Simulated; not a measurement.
# Course of a relaxation: FeP

Recipe of this trial structure of FeP: random cell by space group and Wyckoff sites (P6/mmm, No. 191). Its size is a rough estimate.

```cif
data_structure
_symmetry_space_group_name_H-M 'P 1'
_symmetry_Int_Tables_number 1
_cell_length_a 3.9348
_cell_length_b 3.9348
_cell_length_c 3.8972
_cell_angle_alpha 90.000
_cell_angle_beta 90.000
_cell_angle_gamma 120.000
_cell_volume 52.25
loop_
_atom_site_label
_atom_site_type_symbol
_atom_site_fract_x
_atom_site_fract_y
_atom_site_fract_z
_atom_site_occupancy
Fe1 Fe 0.00000 0.00000 0.50000 1
P1 P 0.00000 0.00000 0.00000 1
```

Level of theory: DFT PBE, scalar-relativistic, plane waves, PAW. Cutoff 420 eV, Gaussian smearing, Γ-centred meshes. Cell and atoms relax first on a coarse mesh and then on a finer one. In between, the cell is made exact in the group found at 0.06 Å. In metals the finer mesh still leaves noise of several meV/atom or more. The steps can't lower the symmetry of their start. Collinear spin, starting moments Fe 4.0 μB.

Steps on the 6×6×4 mesh (2 atoms, 16 steps). The free energy counts from the last step; some steps are skipped; the plane-wave basis is renewed at times, which shifts energy and pressure.

| step | ΔF (meV/atom) | V (Å³/atom) | P (GPa) |
| --- | --- | --- | --- |
| 1 | 1168.9 | 26.13 | 12.45 |
| 3 | 716.5 | 24.73 | -3.04 |
| 4 | 578.7 | 22.49 | -6.26 |
| 6 | 259.8 | 17.91 | -11.29 |
| 8 | 36.5 | 13.64 | 4.32 |
| 9 | 19.7 | 12.72 | 7.94 |
| 11 | 3.5 | 13.43 | 0.32 |
| 13 | 0.6 | 13.46 | 0.37 |
| 14 | 0.1 | 13.48 | -0.32 |
| 16 | 0.0 | 13.45 | 0.02 |

The relaxed structure, after a last relaxation on the converged mesh:

```cif
data_structure
_symmetry_space_group_name_H-M 'P 1'
_symmetry_Int_Tables_number 1
_cell_length_a 2.6227
_cell_length_b 2.6227
_cell_length_c 4.5400
_cell_angle_alpha 90.000
_cell_angle_beta 90.000
_cell_angle_gamma 120.000
_cell_volume 27.05
loop_
_atom_site_label
_atom_site_type_symbol
_atom_site_fract_x
_atom_site_fract_y
_atom_site_fract_z
_atom_site_occupancy
Fe1 Fe 0.00000 0.00000 0.50000 1
P1 P 0.00000 0.00000 0.00000 1
```

The symmetry stays P6/mmm (No. 191). The volume per atom shrinks by 48.2 %, from 26.1 to 13.5 Å³. The shortest distance goes from 1.95 Å (Fe–P) to 2.27 Å (Fe–P). The ratio c/a of the conventional cell changes by a factor of 1.75. The energy falls by about 1.2 eV/atom (the start's value is from the coarse mesh). Fe is surrounded by 2 P at 2.27 Å and 6 Fe at 2.62 Å; P has 2 Fe at 2.27 Å and 6 P at 2.62 Å.

```
Volume per atom                             : 13.52 Å³
Density                                     : 5.33 g/cm³
Energy over the elements                    : +0.47 eV/atom
Gap on the 24×24×12 mesh of the 2-atom cell : 0 eV (a metal)
Net moment per atom                         : 1.16 μB
Moment by site                              : Fe 2.2 μB
```

Energies over the elements count from the elements' standard structures at the same level, with no fitted energy shifts. The references include black phosphorus.

The last run used collinear spin and Gaussian smearing of 0.10 eV. The reference form of P is held partly by dispersion forces, which this level lacks. Another magnetic order may lie lower. Symmetry constrained the relaxation, so the result can be a saddle point. In all, the 4 runs took 3.8 min on 1 thread of Arm Neoverse V1 (shared host). Site moments count only spheres around the atoms; the net moment includes the space between them.
